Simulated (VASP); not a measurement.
Here is a VASP 6.6.1 calculation.

File POSCAR:

```
Si
1.0
   -0.0000000000      2.6581074041      2.6581074041
    2.6581074041      0.0000000000      2.6581074041
    2.6581074041      2.6581074041      0.0000000000
  Si
     2
Direct
     0.7500000000000000    0.7500000000000000    0.7500000000000000
     0.5000000000000000    0.5000000000000000    0.5000000000000000
```

File INCAR.step1:

```
PREC     = Accurate       # precision mode
ENCUT    = 600            # plane-wave cutoff, eV
EDIFF    = 1E-8           # SCF threshold, eV
ISMEAR   = 0              # smearing method
SIGMA    = 0.03           # smearing width, eV
LREAL    = F              # projectors in reciprocal space
LASPH    = T              # aspherical terms in the spheres
NELM     = 80             # most SCF steps
ALGO     = Normal         # electronic algorithm
ISIF     = 3              # what is computed and relaxed
LWAVE    = F              # write WAVECAR
LCHARG   = F              # write CHGCAR
METAGGA  = R2SCAN         # meta-GGA
LMIXTAU  = T            
PSTRESS  = 77.5         
IBRION   = 2              # ionic algorithm
NSW      = 40             # ionic steps
EDIFFG   = -0.002         # ionic threshold
```

The input INCAR.step2:

```
PREC     = Accurate       # precision mode
ENCUT    = 600            # plane-wave cutoff, eV
EDIFF    = 1E-8           # SCF threshold, eV
ISMEAR   = 0              # smearing method
SIGMA    = 0.03           # smearing width, eV
LREAL    = F              # projectors in reciprocal space
LASPH    = T              # aspherical terms in the spheres
NELM     = 80             # most SCF steps
ALGO     = Normal         # electronic algorithm
ISIF     = 3              # what is computed and relaxed
LWAVE    = F              # write WAVECAR
LCHARG   = F              # write CHGCAR
METAGGA  = R2SCAN         # meta-GGA
LMIXTAU  = T            
PSTRESS  = 77.5         
IBRION   = 6              # ionic algorithm
NFREE    = 2            
POTIM    = 0.015          # step
NSW      = 1              # ionic steps
```

KPOINTS

```
Automatic mesh
0
Gamma
  10 10 10
```

Potentials or basis: VASP PAW PBE potentials, release 64 (Si).

Launch:

```console
$ cat potpaw_PBE.64/Si/POTCAR > POTCAR
$ cp INCAR.step1 INCAR
$ mpirun -np 1 vasp_std > vasp.out
$ cp CONTCAR POSCAR
$ cp INCAR.step2 INCAR
$ mpirun -np 1 vasp_std > vasp.out
```

Q: What does it give for the elastic constants C11, C12, C44?

A: 200, 93, 87 GPa.

Q: What does it give for the Voigt bulk modulus?

A: 129 GPa.

Q: Estimate the highest phonon frequency at Γ.

A: 555 cm⁻¹.

Phonon frequencies in cm⁻¹ (negative: imaginary):
```csv
q point,frequencies
"(0.000, 0.000, 0.000)",0 0 0 555 555 555
```

Pressure term: the cell is under a pressure of 7.8 GPa, the mean of the first three numbers on OUTCAR's first "in kB" line. By the convention of its IBRION = 6 tables, VASP leaves the pressure out of the nine constants of the upper-left block (C11, C12, …, C33). The slopes of stress against strain, which give the moduli and decide stability, include it. So 7.8 GPa was added to those nine, and the others, such as C44, are unchanged. That makes C11 200 GPa in place of 192, and the Voigt bulk modulus 129 GPa in place of 121.

Caveat: the PAW data sets were made with another functional, which shifts forces and pressure a little.

The r2SCAN elastic-constant run behind this (2 atoms in its input) took 42 min (wall time) on one MPI rank of Intel Xeon Platinum 8488C (Sapphire Rapids). The host was shared with other jobs.
